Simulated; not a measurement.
**Pressure against volume in GePt**

The cell was reached from a generator's guess, though it ends in a space group that the part of the Crystallography Open Database at hand lists for this formula.

Level of theory: DFT PBE, scalar-relativistic, plane waves, PAW. Cutoff 420 eV, Γ-centred 6×8×6 mesh (8-atom cell), Gaussian smearing of 0.10 eV, no spin polarisation.

```cif
data_structure
_symmetry_space_group_name_H-M 'Pnma'
_symmetry_Int_Tables_number 62
_cell_length_a 5.8183
_cell_length_b 3.7525
_cell_length_c 6.1848
_cell_angle_alpha 90.000
_cell_angle_beta 90.000
_cell_angle_gamma 90.000
_cell_volume 135.03
loop_
_atom_site_label
_atom_site_type_symbol
_atom_site_symmetry_multiplicity
_atom_site_Wyckoff_symbol
_atom_site_fract_x
_atom_site_fract_y
_atom_site_fract_z
_atom_site_occupancy
Ge1 Ge 4 c 0.18674 0.25000 0.58812 1
Pt1 Pt 4 c 0.49771 0.25000 0.30731 1
```

The cell was set to several volumes, with shape and atoms relaxed at each where symmetry leaves them free. Pressure is positive in compression, and energies count from the lowest row. No row has a gap on its mesh.

| row | V (Å³/atom) | P (GPa) | ΔE (meV/atom) |
| --- | --- | --- | --- |
| 1 | 14.854 | 25.76 | 142.1 |
| 2 | 15.360 | ? | ? |
| 3 | 15.867 | 10.44 | 30.9 |
| 4 | 16.373 | 4.73 | 7.3 |
| 5 | 16.879 | 0.01 | 0.0 |
| 6 | 17.386 | -3.82 | 6.2 |
| 7 | 17.892 | -6.93 | 23.3 |
| 8 | 18.567 | -10.12 | 59.6 |

Task: Find B = −V·ΔP/ΔV from rows 4 and 6 and from rows 1 and 3, and from the two its slope B′ and its value B0 at zero pressure.

Result: Rows 4 and 6 give −(16.373 + 17.386)/2 × (-3.82 − (4.73))/(17.386 − 16.373) = 142.5 GPa at a mean pressure of 0.46 GPa. Rows 1 and 3 give −(14.854 + 15.867)/2 × (10.44 − (25.76))/(15.867 − 14.854) = 232.3 GPa at a mean pressure of 18.10 GPa. So B′ = (232.3 − 142.5)/(18.10 − (0.46)) = 5.09 and B0 = 142.5 − 5.09 × (0.46) = 140.2 GPa. A third-order Birch–Murnaghan fit to all the energies gives B0 = 140.4 GPa and B′ = 5.6.

Task: Estimate the pressure and energy of row 2.

Result: From row 5, V0 = 16.879 × (1 + (0.01)/140.2) = 16.880 Å³/atom. Murnaghan's form P = (B0/B′)·[(V0/V)^B′ − 1] gives (140.2/5.09) × [(16.880/15.360)^5.09 − 1] = 16.98 GPa; the computed pressure is 17.38 GPa, so the estimate is off by -0.40 GPa. The work of compression from row 3, with the mean of the two pressures, gives ΔE = 30.9 + (16.98 + 10.44)/2 × (15.867 − 15.360)/160.2 × 1000 = 74.3 meV/atom (1 eV/Å³ = 160.2 GPa); the computed value is 74.4 meV/atom.

Spin–orbit coupling, which can matter for Pt, is left out. All volumes keep the k mesh of the relaxed cell. A later test with randomly moved atoms came back to the same energy, though modes that don't fit the test's cell weren't probed.

Wall time of the runs with 8 atoms in the input, where recorded: PBE cell relaxation (2 runs), 8.9 to 74 s each; PBE fixed-volume relaxation (7 runs), 51 s to 1.7 min each. They ran on one thread of AMD EPYC 9R45 (Zen 5). Launch command: `dft run input.yaml --threads 1 --pin off --max-ram 2560MiB --backend cpu --events-out ev --progress --plain --runs-dir out`. Each time covers all that its run computed. The hosts were shared, and the program was a development build.
